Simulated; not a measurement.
Input deck for the program, then the block of the output on the nuclei.

The cell is a measured structure from the Crystallography Open Database (COD), its atoms then relaxed with PBE in this cell.

```yaml
crystal:
  lattice:
    - [6.2846045592, 0.0, 0.0]
    - [0.0, 3.57177, 0.0]
    - [-0.0085690324, 0.0, 7.1139948392]
  atoms:
    - { symbol: V, position: [0.8047099343, 0.75, 0.0988946868] }
    - { symbol: V, position: [0.1952900657, 0.25, 0.9011053132] }
    - { symbol: V, position: [0.2563808084, 0.75, 0.2800085745] }
    - { symbol: V, position: [0.7436191916, 0.25, 0.7199914255] }
    - { symbol: O, position: [0.4402335383, 0.25, 0.8242495834] }
    - { symbol: O, position: [0.5597664617, 0.75, 0.1757504166] }
    - { symbol: O, position: [0.1464291574, 0.75, 0.9665013633] }
    - { symbol: O, position: [0.8535708426, 0.25, 0.0334986367] }
    - { symbol: O, position: [0.3209336038, 0.75, 0.4935018087] }
    - { symbol: O, position: [0.6790663962, 0.25, 0.5064981913] }
    - { symbol: O, position: [0.9615725562, 0.75, 0.3002243597] }
    - { symbol: O, position: [0.0384274438, 0.25, 0.6997756403] }
    - { symbol: O, position: [0.2600119788, 0.25, 0.1953158662] }
    - { symbol: O, position: [0.7399880212, 0.75, 0.8046841338] }
kpoints:
  mp_grid: { grid: [4, 6, 3] }
scf:
  occupations: { method: fermi_dirac, width: 0.02 }
hamiltonian:
  xc: r2scan
  pseudopotentials: { kind: paw, frozen_core: stored }
output:
  forces: true
  stress: true
  populations: true
  efg: { quadrupole_moments_barn: { V: -0.052, O: -0.02558 } }
```

```sh
dft run input.yaml --threads 1 --pin off --max-ram 3072MiB --backend cpu --events-out ev --progress --plain --runs-dir out
```

Of the output, the block on the nuclei alone is shown; the set-up, the SCF iterations, energies, forces and stress are cut. One atom of each set with nearly equal values is shown.

```
--- PAW observables at the nuclei: V_zz in 10²¹ V/m², potentials from the cell's mean, atoms counted from 1 ---
  atom   1  V  V_zz =    +3.168040   η = 0.5266   by run symmetry: allowed   C_q = -3.9833 MHz
            electrostatic potential = -2685.385467 V   contact ρ = none
  atom   3  V  V_zz =    +4.406108   η = 0.6330   by run symmetry: allowed   C_q = -5.5400 MHz
            electrostatic potential = -2685.649827 V   contact ρ = none
  atom   5  O  V_zz =    -2.349086   η = 0.8833   by run symmetry: allowed   C_q = +1.4530 MHz
            electrostatic potential = -621.200129 V   contact ρ = none
  atom   7  O  V_zz =    +5.750849   η = 0.1911   by run symmetry: allowed   C_q = -3.5570 MHz
            electrostatic potential = -621.526649 V   contact ρ = none
  atom   9  O  V_zz =    -2.961342   η = 0.3458   by run symmetry: allowed   C_q = +1.8317 MHz
            electrostatic potential = -621.478971 V   contact ρ = none
  atom  11  O  V_zz =    -2.999361   η = 0.5340   by run symmetry: allowed   C_q = +1.8552 MHz
            electrostatic potential = -621.522747 V   contact ρ = none
  atom  13  O  V_zz =    +3.529437   η = 0.8182   by run symmetry: allowed   C_q = -2.1830 MHz
            electrostatic potential = -621.487943 V   contact ρ = none
```

The run took 50 s of wall time (50 s of CPU time) and 0.89 GiB at its peak, on 1 thread of Intel Xeon Platinum 8259CL CPU @ 2.50GHz (Skylake/Cascade Lake) (x86_64; 16 cores open to the job, memory cap 3.0 GiB, no GPU), a shared host with a load of 0.3 a core.

The largest force is 0.7 eV/Å, so the atoms aren't at the calculated equilibrium and relaxing them would move these values.
